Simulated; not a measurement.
## Structures of CsO3: which is lowest?

Plane-wave DFT with scalar-relativistic PAW potentials, cutoff 420 eV, Γ-centred meshes chosen by cell and gap, Gaussian smearing with energies taken to zero width. Every cell was relaxed (cell and atoms) in a run of its own, within the symmetry of its start. Functional: PBE.

Relaxed structures (starts from databases or built by putting these elements on another compound's sites):
A. P4/mmm, 4 atoms in the computed cell, a = 4.297 Å, c = 4.267 Å; sites (symmetry × multiplicity) Cs 4/mmm × 1, O 4/mmm × 1 + mmm. × 2; start: built
B. P6_3/mmc, 8 atoms in the computed cell, a = 6.185 Å, c = 4.770 Å; sites (symmetry × multiplicity) Cs -6m2 × 2, O mm2 × 6; start: built
C. P6/mmm, 4 atoms in the computed cell, a = 4.994 Å, c = 4.945 Å; sites (symmetry × multiplicity) Cs 6/mmm × 1, O -6m2 × 2 + 6/mmm × 1; start: built

Question: Rank them by energy. Could pressure change the order?

Answer:
```csv
structure,group,E − E(lowest) (meV/atom),V (Å³/atom),gap on mesh (eV)
B,P6_3/mmc,0.0,19.76,0.00
A,P4/mmm,333,19.70,0.00
C,P6/mmm,537,26.69,0.00
```

B is lowest, 333 meV/atom under A. The two lowest differ in volume by under 3 %, too little for a first-order estimate of what pressure does to that pair (other pairs aren't weighed here); with rigid cells even 3 % in favour of the higher one would need about 90 GPa. Other structures may lie lower than all of these, and vibrations aren't counted.

Spin-orbit coupling is left out, which matters for the bands of heavy elements. Magnetic cells started from one order each; another order can shift an energy by tens of meV per atom.

Time and hardware: 3 timed runs behind this (PBE cell relaxation; inputs of 4 to 8 atoms) needed 31 s to 3.6 min of wall time each, on one thread of Intel Xeon 6975P-C (Granite Rapids). Launch command: `dft run input.yaml --threads 1 --pin off --max-ram 2560MiB --backend cpu --events-out ev --progress --plain --runs-dir out`. The hosts were shared, so the times are rough. The program was a development build.
